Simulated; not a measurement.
**LaPb3 (AuCu3-type structure)**

Method: PBE with spin–orbit coupling; two-component spinors; PAW, 420 eV, 8×8×8 k-mesh, Gaussian smearing of 0.05 eV. The datasets are the program's generated set soft_2.

```
La Pb
1.0
     4.97679    0.00000    0.00000
     0.00000    4.97679    0.00000
     0.00000    0.00000    4.97679
La Pb
1 3
Direct
  0.00000 0.00000 0.00000
  0.00000 0.50000 0.50000
  0.50000 0.50000 0.00000
  0.50000 0.00000 0.50000
```

The start was a prototype's sites filled with these elements; the Crystallography Open Database holds the compound in this structure.

The cell is relaxed to zero pressure at this level.

The cell has space group Pm-3m (read at 0.01 Å). In it the stress is 0.00, 0.00, 0.00, 0.00, 0.00, 0.00 GPa and the largest force component 0.000 eV/Å. Each change below starts from this cell, without further relaxation. Stress is in GPa, positive in compression, in the order xx, yy, zz, yz, xz, xy; energies are counted from the cell above and are free energies with the smearing's entropy, which match forces and stress in a metal.

Task: One atom was moved along a Cartesian axis, and these forces appeared. Which atom, and about how far?
```
atom  Fx (eV/Å)     Fy     Fz
 La1      0.174  0.000  0.000
 Pb2      0.066  0.000  0.000
 Pb3     -0.250  0.000  0.000
 Pb4      0.010  0.000  0.000
```

Result: Atom 3 (Pb) is moved by 0.08 Å along x; the energy changes by 10.0 meV per cell.

Task: A single strain component, atoms carried along, gave the stress -1.00, -1.76, -1.00, 0.00, 0.00, 0.00. Which component, and about how large?

Result: An engineering strain of 3 % in yy; the energy changes by 20.7 meV per cell. The relaxed cell is 4 % larger in volume than the cell of this structure in the Crystallography Open Database (29.52 Å³/atom, 1968).

Time and hardware: 3 timed runs behind this (inputs of 4 atoms) took 52 s to 2.6 min of wall time each, on 4 threads of Arm Neoverse V2. Launch command: `dft run input.yaml --threads 4 --pin off --max-ram 7168MiB --backend cpu --events-out ev --progress --plain --runs-dir out`. The hosts were shared, so the times are rough. The program was a development build.
